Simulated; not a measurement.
All numbers below come from DFT PBE, scalar-relativistic, plane waves, PAW. Settings: cutoff 420 eV, Γ-centred meshes spaced at most about 0.3 Å⁻¹, and about 0.25 Å⁻¹ or finer for metals (2π included), Gaussian smearing. No spin polarisation.

All energies are static (0 K, no zero-point motion).

Compare these two cells of Be₃Cd₂O₃, each relaxed at this level.

A.

```xyz
8
Lattice="2.7500 0.0000 0.0000 -1.3750 2.3816 0.0000 0.0000 0.0000 17.4732" Properties=species:S:1:pos:R:3 pbc="T T T"
Be    0.0000    1.5877   14.7893
Be    0.0000    0.0000    0.0000
Be    0.0000    1.5877    2.6839
Cd    1.3750    0.7939   10.4657
Cd    1.3750    0.7939    7.0075
O     0.0000    0.0000   14.7664
O     0.0000    1.5877    0.0000
O     0.0000    0.0000    2.7068
```

B.

```xyz
8
Lattice="1.3704 0.7912 18.9751 -1.3704 0.7912 18.9751 0.0000 -1.5824 18.9751" Properties=species:S:1:pos:R:3 pbc="T T T"
Be    0.0000    0.0000   45.0100
Be    0.0000    0.0000   22.5114
Be    0.0000    0.0000    0.0084
Cd    0.0000    0.0000   49.4068
Cd    0.0000    0.0000   33.6813
O     0.0000    0.0000   41.4889
O     0.0000    0.0000   18.9852
O     0.0000    0.0000    7.0627
```

**Question.** Which would you expect to be lower, and how large is the difference?

**Answer.** They are level within the accuracy (2 meV/atom apart, with A the lower in these runs). A has space group P-6m2 (No. 187), 14.3 Å³/atom and no gap on its mesh; B has space group R3m (No. 160), 15.4 Å³/atom and no gap. Counting O atoms around Be and Cd (those within 1.25 times the shortest such distance or 1.15 times the sum of covalent radii; a plus sign parts nearer from farther groups; the shortest distance is added where it is long for a bond; a slash parts the counts of unlike sites), A has Be 3, Cd 3+3 from 4.6 Å and B has Be 3, Cd 3+3 from 4.6 Å/3+3 from 4.7 Å. In A, Be on a site of symmetry 3m has 3 O at 1.59 Å; around Cd lie 6 Cd at 2.75 Å and 1 Cd at 3.46 Å; O on a site of symmetry 3m is surrounded by 3 Be at 1.59 Å; 2 more sites not described. In B, Be on its first site is surrounded by 3 O at 1.58 Å; Cd on its first site has 6 Cd at 2.74 Å; O on its first site is surrounded by 3 Be at 1.58 Å; 5 more sites not described. Both come from invented guesses. The lowest form computed isn't among them: it has space group P3m1 (No. 156), 14.2 Å³/atom and lies 5 meV/atom below the best shown.

The k mesh leaves some 4 meV/atom of noise in the energy of each metallic cell. No dispersion correction is applied, so the spacing and binding between layers, chains or molecules are poorly described (P-6m2, R3m), and this can change margins and order among such cells. Cells relaxed within their symmetry can be saddle points. Some candidate types were left out of the draw beforehand, so a known form may be missing.
